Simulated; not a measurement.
## Structures of Cs3O2: which is lowest?

Plane-wave DFT with scalar-relativistic PAW potentials, cutoff 420 eV, Γ-centred meshes chosen by cell and gap, Gaussian smearing with energies taken to zero width. Every cell was relaxed (cell and atoms) in a run of its own, within the symmetry of its start. Functional: PBE.

Relaxed structures (starts from databases or built by putting these elements on another compound's sites):
A. Pn-3m, 10 atoms in the computed cell, a = 7.130 Å; sites (symmetry × multiplicity) Cs -42.m × 6, O .-3m × 4; start: built
B. R-3c, 10 atoms in the computed cell, a = 7.504 Å, c = 20.061 Å; sites (symmetry × multiplicity) Cs .2 × 18, O 3. × 12; start: built
C. P-3m1, 5 atoms in the computed cell, a = 4.413 Å, c = 10.059 Å; sites (symmetry × multiplicity) Cs -3m. × 1 + 3m. × 2, O 3m. × 2; start: built

Problem. Rank them by energy. Could pressure change the order?

Solution.
| structure | group | E − E(lowest) (meV/atom) | V (Å³/atom) | gap on mesh (eV) |
| --- | --- | --- | --- | --- |
| B | R-3c | 0.0 | 32.61 | 0.00 |
| C | P-3m1 | 14.2 | 33.93 | 0.00 |
| A | Pn-3m | 148 | 36.24 | 0.00 |

B is lowest, 14 meV/atom under C. The lowest is also the densest of these, so pressure wouldn't bring one of the others in at first order. Other structures may lie lower than all of these, and vibrations aren't counted.

Spin-orbit coupling is left out, which matters for the bands of heavy elements. Magnetic cells started from one order each; another order can shift an energy by tens of meV per atom.

Cost: 3 timed runs behind this (PBE cell relaxation; inputs of 5 to 10 atoms) needed 6.4 to 13 min of wall time each, on one thread of Arm Neoverse V2. Launch command: `dft run input.yaml --threads 1 --pin off --max-ram 2560MiB --backend cpu --events-out ev --progress --plain --runs-dir out`. The hosts were shared with other jobs. The program was a development build.
